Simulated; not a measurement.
## Relaxing Sb₂Mo

These are results of DFT PBE, scalar-relativistic, plane waves, PAW, not measurements. Cutoff 420 eV, Γ-centred k mesh, Gaussian smearing, no spin polarisation in the final step.

Sb₂Mo was placed on the MoSi2 (C11b) structure type (I4/mmm, No. 139), with Sb in place of Si, at a guessed volume.

```
Sb Mo
1.0
    -1.90615    1.90615    4.67602
     1.90615   -1.90615    4.67602
     1.90615    1.90615   -4.67602
Sb Mo
2 1
Direct
  0.66500 0.66500 0.00000
  0.33500 0.33500 0.00000
  0.00000 0.00000 0.00000
```

Steps on the 6×6×6 mesh (3 atoms). 12 of 18 steps are shown, and the free energy counts from the last. Trial steps that were taken back and renewals of the plane-wave basis can be among the rows.

```csv
step,ΔF (meV/atom),V (Å³/atom),P (GPa),largest force component (eV/Å)
1,255.7,22.65,-7.15,0.593
3,205.6,21.47,-2.26,0.323
4,189.4,20.69,2.37,0.033
6,147.6,21.44,0.20,0.148
7,110.1,21.49,2.29,0.307
9,59.7,21.94,1.63,0.297
10,58.9,22.20,-1.55,0.310
12,55.1,22.14,-0.21,0.015
13,29.0,22.14,1.55,0.030
15,2.8,23.14,0.04,0.074
16,0.7,23.07,0.43,0.039
18,0.0,23.16,0.06,0.004
```

A final relaxation ran on a 20×20×20 mesh. The relaxed crystal, I4/mmm (No. 139):

```cif
data_structure
_symmetry_space_group_name_H-M 'I4/mmm'
_symmetry_Int_Tables_number 139
_cell_length_a 3.2981
_cell_length_b 3.2981
_cell_length_c 12.7787
_cell_angle_alpha 90.000
_cell_angle_beta 90.000
_cell_angle_gamma 90.000
_cell_volume 139.00
loop_
_atom_site_label
_atom_site_type_symbol
_atom_site_symmetry_multiplicity
_atom_site_Wyckoff_symbol
_atom_site_fract_x
_atom_site_fract_y
_atom_site_fract_z
_atom_site_occupancy
Sb1 Sb 4 e 0.50000 0.50000 0.13023 1
Mo1 Mo 2 a 0.00000 0.00000 0.00000 1
```

For Sb₂Mo, the volume per atom is 23.17 Å³. The density is 8.11 g/cm³. The energy over the elements is 0.19 eV/atom. The gap on the 20×20×20 mesh is 0 eV (a metal).

Energies over the elements count from the elements' standard structures at the same level, with no empirical corrections.

The final run used a 20×20×20 mesh on its 3-atom cell and 0.10 eV smearing. The k mesh leaves about 4 meV/atom of noise in metals. Spin–orbit coupling is left out.

Symmetry constrained the relaxation, so the result can be a saddle point.

Run times: 5 timed runs behind this took 3.3 s to 8.7 min of wall time each (median 18 s), on one thread (processor not recorded). Of these: PBE single point, 5.2 s; PBE cell relaxation (2 runs), 94 s to 8.7 min each. The times give a sense of scale, and aren't a controlled comparison. The program was a development build.
